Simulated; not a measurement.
Computed with an electronic-structure code, DFT PBE, scalar-relativistic, plane waves, PAW. Settings: cutoff 420 eV, Γ-centred meshes spaced at most about 0.3 Å⁻¹, and about 0.25 Å⁻¹ or finer for metals (2π included), Gaussian smearing. No spin polarisation.

These are static total energies at zero pressure.

Problem. Which of these relaxed structures of Ta₂B₂O is the lowest in energy?
1.

```
CELL_PARAMETERS angstrom
1.55313 0.89670 6.18381
-1.55313 0.89670 6.18381
0.00000 -1.79340 6.18381
ATOMIC_POSITIONS crystal
Ta 0.41899 0.41899 0.41899
Ta 0.58101 0.58101 0.58101
B 0.16442 0.16442 0.16442
B 0.83559 0.83559 0.83559
O 0.00000 0.00000 0.00000
```

2.

```
CELL_PARAMETERS angstrom
3.59550 0.00000 0.00000
-1.79775 3.11379 0.00000
0.00000 0.00000 6.08715
ATOMIC_POSITIONS crystal
Ta 0.00000 0.00000 0.00000
Ta 0.33333 0.66667 0.50000
B 0.33333 0.66667 0.13570
B 0.33333 0.66667 0.86430
O 0.00000 0.00000 0.50000
```

Solution. 1. The other, cell 2, lies 0.75 eV/atom higher. Forms: cell 1 R-3m; cell 2 P-6m2. Counting B or Ta atoms around O (for each partner element, those within 1.25 times its shortest distance or 1.15 times the sum of covalent radii, where it is the nearest in units of that sum or under 1.3): cell 1 has O 6; cell 2 has O 3. Cell 1 holds B–B nets (shortest 1.80 Å); cell 2 holds B–B pairs (shortest 1.65 Å). Both come from invented guesses. The lowest form computed isn't among them: it has space group P2/m (No. 10), 10.8 Å³/atom and lies 114 meV/atom below the best shown.

Spin–orbit coupling, which can matter for Ta, is left out. Cells relaxed within their symmetry can be saddle points. Some structure types and database cells were kept out of the candidates from the start, so a known form may be missing.
